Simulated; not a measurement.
The system is AgAu.

```
Ag Au
1.0
     3.05738    0.00000    0.00000
     0.00000    3.05738    0.00000
     0.00000    0.00000    4.29529
Ag Au
1 1
Direct
  0.00000 0.00000 0.00000
  0.50000 0.50000 0.50000
```

The cell was built by a generator and needn't be a form met in nature.

```yaml
Program: an electronic-structure code
Task: relaxation of cell and atoms
Functional: HSEsol
Potentials_or_basis: built-in PAW
Cutoff: "420 eV (not typed: the program's choice for these potentials)"
k_mesh: 5 × 5 × 3
Occupations: fermi-dirac, width 0.05 eV
Spin: no spin polarisation
```

At the start: volume 20.08 Å³/atom.

**Question.** Where does the relaxation end?

**Answer.** It ends after 8 steps and the volume is 16.83 Å³/atom (-16.2 %); space group P4/mmm (No. 123, to 0.05 Å).

Step by step:
```tsv
step	energy change (eV)	largest force (eV/Å)	volume (Å³)
1	0.0000	0.0000	40.15
2	-0.3470	0.0000	34.75
3	-0.3577	0.0000	33.11
4	-0.3621	0.0000	33.69
5	-0.3629	0.0000	33.68
6	-0.3631	0.0000	33.65
7	-0.3631	0.0000	33.66
8	-0.3583	0.0000	33.66
```

Final structure:
```
CELL_PARAMETERS angstrom
2.89540 0.00000 0.00000
0.00000 2.89540 0.00000
0.00000 0.00000 4.01452
ATOMIC_POSITIONS crystal
Ag 0.00000 0.00000 0.00000
Au 0.50000 0.50000 0.50000
```

Caveat: the k mesh is coarse (spacing up to 0.49 Å⁻¹), so the values aren't converged, least of all with exact exchange; the volume moved by over 15 %; the plane-wave basis is chosen anew once the cell has moved, so the energies of steps on either side of that aren't comparable; the PAW data sets come from PBE, with cores solved anew for the run's functional, which leaves a small shift of forces and pressure.

The HSEsol cell relaxation behind this (2 atoms in its input) needed 47 s of wall time on one NVIDIA H100 GPU, with 2 threads of AMD EPYC 7R13 (Zen 3). The host was shared with other jobs. The program was a development build.
